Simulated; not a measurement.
An input:

```yaml
crystal:
  lattice:
    - [0.0, 1.9845175816, 1.9845175816]
    - [1.9845175816, 0.0, 1.9845175816]
    - [1.9845175816, 1.9845175816, 0.0]
  atoms:
    - { symbol: Os, position: [0.0, 0.0, 0.0] }
hamiltonian:
  xc: pbesol
  pseudopotentials:
    kind: paw
    paw:
      Os: "pseudopotentials/Os.paw"
basis:
  ecutwfc: 420
  fft_grid_basis: typed
kpoints:
  mp_grid: { grid: [16, 16, 16], shift: [0, 0, 0] }
magnetization:
  spin_polarized: false
scf:
  occupations: { method: fermi_dirac, width: 0.1 }
  lower_state_search: "off"
output:
  stress: true
```

Output

```
Warning: the record states the generating functional pbe (its physics header spells it `PBE`), which answers neither for hamiltonian.xc's functional nor for the pbesol family's — results may be inconsistent (PPs are generated against a specific XC)
Engine: dft, aarch64-unknown-linux-gnu
Pseudopotentials: kind: paw
Pseudopotential: Os, paw, valence charge 16, recommended cutoff 420 eV (normal) 
Functional definition: PBEsol
  exchange = pbesol_x
  correlation = pbesol_c
Crystal: 1 atoms, lattice volume = 15.631 Å³
Basis set: ecut = 420 eV, 307 PW (Γ)
Bands: 12, of which v1, the nominal top of the filled ones, is band 8 counted from 1 (7 counted from 0)
Symmetry: 48 space group operations
Space group: Fm-3m (ITA 225), of the structure as read, at distance tolerance 2.5e-5 Å
k-points: 145 of 4096
Non-local potential: Os, projectors of the file, l = 0: 3, l = 1: 2, l = 2: 2, l = 3: 1
PAW form: soft (Blöchl's): semilocal exchange-correlation on the pseudo side does not see the compensation charge
PAW frozen core: Os, regenerated for the run's functional, and the local potential with it (the file was generated under x = pbe(κ = 0.804, μ = 0.2195149727645171), c = pbe(β = 0.06672455060314922))
PAW one-centre angular grid: Os, 590 points (default); XC on 64 Gauss nodes
Initial density: superposition of atomic densities (neutral atoms: chi_scale 0, normalization atom), corrected by the library's trained network
Initial wavefunctions: pseudopotential atomic-orbital guess
Functional: x = pbesol(κ = 0.804, μ = 0.12345679012345678), c = pbesol(β = 0.046)
SCF iter   1: F=—  HF=-11250.713924 eV  |F-HF|=—  |Δ(HF+E_count)|=         —  Δρ=6.28e-3  dr2=2.32e-3  ethr=1.77e-3  ⟨swp⟩=5.0  Hψ=8794  notcnv=0
SCF iter   2: F=—  HF=-11250.712946 eV  |F-HF|=—  |Δ(HF+E_count)|=   9.78e-4  Δρ=2.75e-3  dr2=1.98e-4  ethr=1.45e-5  ⟨swp⟩=2.5  Hψ=3735  notcnv=0
SCF iter   3: F=—  HF=-11250.713086 eV  |F-HF|=—  |Δ(HF+E_count)|=   1.40e-4  Δρ=9.29e-4  dr2=2.16e-5  ethr=1.24e-6  ⟨swp⟩=1.0  Hψ=1740  notcnv=0
SCF iter   4: F=—  HF=-11250.713106 eV  |F-HF|=—  |Δ(HF+E_count)|=   2.05e-5  Δρ=4.57e-5  dr2=6.86e-8  ethr=1.35e-7  ⟨swp⟩=1.6  Hψ=2117  notcnv=0
iter 5 did not close the SCF: its close was put off for the readings that it lacked (scf_convergence_deferred on its scf_iter line)
SCF iter   5: F=-11250.713106 eV  HF=-11250.713106 eV  |F-HF|=1.27e-11  |Δ(HF+E_count)|=   7.38e-8  Δρ=2.35e-6  dr2=2.08e-10  ethr=4.29e-10  ⟨swp⟩=2.5  Hψ=2916  notcnv=0
SCF iter   6: F=-11250.713106 eV  HF=-11250.713106 eV  |F-HF|=1.46e-11  |Δ(HF+E_count)|=  6.00e-11  Δρ=2.22e-7  dr2=2.03e-12  ethr=1.30e-12  ⟨swp⟩=1.0  Hψ=4931  notcnv=0
SCF 1 converged in 6 iterations: F = -11250.713106 eV  dr2 = 2.03e-12
SCF converged after 6 iterations
Free energy (F): -11250.713106 eV
Harris-Foulkes:  -11250.713106 eV  (|F-HF|=1.46e-11)
Internal energy: -11250.682063 eV  (E = F + TS)
E sigma→0 (E₀):  -11250.697585 eV
Entropy (-TS):   -0.031043 eV (-31.043 meV/atom)
Fermi energy:    22.487292 eV
--- Per-component energies (eV) ---
  E_band       = -114.438237
  E_kinetic    = 557.718956
  E_local      = -894.540789  (includes V_loc(G=0)·N_el)
  E_nonlocal   = 0.456115
  E_hartree    = 357.238515
  E_xc         = -263.382161
  E_vxc        = -281.316009  (∫ρ·V_xc dr)
  E_paw        = -8879.286046  (= ΣΔE_a)
  E_vpaw       = -211.233424  (= ΣTr[D̂ρ^β])
  E_aug_tail   = -0.000080  (compensation charges beyond the density's cutoff)
  E_ewald      = -2129.134506
  E_core_change = 0.247933  (= ΣΔE_core)
  E_smearing   = -0.031043  (= −TS)
  E_closure    = 0.000000  (closes the sum)
  Σ components = -11250.713106   (vs F -11250.713106, Δ=0.00e0)
--- Stress (GPa, compression-positive) ---
      -36.674495       0.000000      -0.000000
        0.000000     -36.674495       0.000000
        0.000000      -0.000000     -36.674495
  P = ⅓ Tr σ = -36.6745 GPa (-366.745 kbar)
```

The PBEsol equation of state behind this took 1.4 s of wall time on 2 threads of Arm Neoverse N1. The host was shared with other jobs. The program was a development build.
